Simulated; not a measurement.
**Polymorphs of LiSm**

All numbers below come from DFT PBE, scalar-relativistic, plane waves, PAW, and for the lanthanide a 4f-in-core norm-conserving potential. Settings: cutoff 690 eV, Γ-centred meshes spaced at most about 0.3 Å⁻¹, and about 0.25 Å⁻¹ or finer for metals (2π included), Gaussian smearing. No spin polarisation.

Energies over the elements count from the elements' standard structures at the same level, with no fitted energy shifts.

These are static total energies at zero pressure. Only the structures computed here compete, so a lower one can exist.

Invented guesses were relaxed alike, and ends that match in structure were merged. ΔE counts from the first row. Coordination counts all near atoms (those within 1.25 times the shortest distance at each site; a plus sign parts nearer from farther groups). The ends were matched against large subsets of the Crystallography Open Database and the Materials Project, so a missing match doesn't prove that a structure is unreported.

| # | reached from | type and space group | atoms | Å³/atom | coordination | ΔE (meV/atom) | gap on mesh (eV) | in databases | checks |
| --- | --- | --- | --- | --- | --- | --- | --- | --- | --- |
| 1 | TiCd type (P4/nmm) | P4/nmm (No. 129) | 4 | 26.8 | Li 4+5, Sm 13 | 0 | 0.00 | no match | no imaginary mode on a 2×2×1 q mesh |
| 2 | ZrZn type (Pm-3m) | caesium chloride, Pm-3m (No. 221) | 2 | 26.9 | Li 8+6, Sm 8+6 | 97 | 0.00 | no match | - |
| 3 | random cell | P-6m2 (No. 187) | 2 | 28.1 | Li 12, Sm 12 | 111 | 0.00 | no match | - |
| 4 | NaIn type (Fd-3m) | NaTl (B32), Fd-3m (No. 227) | 4 | 26.0 | Li 8+6, Sm 8+6 | 213 | 0.00 | no match | - |
| 5 | PrN type (Fm-3m) | rock salt, Fm-3m (No. 225) | 2 | 29.8 | Li 6, Sm 6 | 481 | 0.00 | no match | - |

The lowest: Space group P4/nmm (No. 129), tetragonal, a = 3.677 Å, c = 7.942 Å. Around Li lie 4 Li at 2.93 Å, 5 Sm at 3.35–3.47 Å and 4 Li at 3.68 Å; around Sm lie 5 Li at 3.35–3.47 Å and 8 Sm at 3.51–3.68 Å. Its energy over the elements is +0.06 eV/atom. The separate elements lie lower, so it is unstable against them. An observed structure of this formula, if there is one, may be missing.

```xyz
4
Lattice="3.6769 0.0000 0.0000 0.0000 3.6769 0.0000 0.0000 0.0000 7.9417" Properties=species:S:1:pos:R:3 pbc="T T T"
Li    0.0000    1.8384    4.6437
Li    1.8384    0.0000    3.2980
Sm    0.0000    1.8384    1.1776
Sm    1.8384    0.0000    6.7641
```

The second: Space group Pm-3m (No. 221), cubic, a = 3.773 Å. Li has 8 Sm at 3.27 Å and 6 Li at 3.77 Å; around Sm lie 8 Li at 3.27 Å and 6 Sm at 3.77 Å. Counting all near atoms, the first has Li 4+5, Sm 13 and the second has Li 8+6, Sm 8+6. Shaken at random and relaxed again, row 1 came back. Cells without such a test can be saddle points.

```cif
data_structure
_symmetry_space_group_name_H-M 'Pm-3m'
_symmetry_Int_Tables_number 221
_cell_length_a 3.7733
_cell_length_b 3.7733
_cell_length_c 3.7733
_cell_angle_alpha 90.000
_cell_angle_beta 90.000
_cell_angle_gamma 90.000
_cell_volume 53.72
loop_
_atom_site_label
_atom_site_type_symbol
_atom_site_symmetry_multiplicity
_atom_site_Wyckoff_symbol
_atom_site_fract_x
_atom_site_fract_y
_atom_site_fract_z
_atom_site_occupancy
Li1 Li 1 a 0.00000 0.00000 0.00000 1
Sm1 Sm 1 b 0.50000 0.50000 0.50000 1
```

Some types were kept out of the candidates beforehand, so the set may lack a known form.

The lanthanide is trivalent by construction, without f bands, f moments or other valences. The reference runs of the other elements, and any phases without the lanthanide, used 420 eV, which shifts energies against them by under 10 meV/atom. The lanthanide's reference is the lowest of its hcp, dhcp and fcc cells.
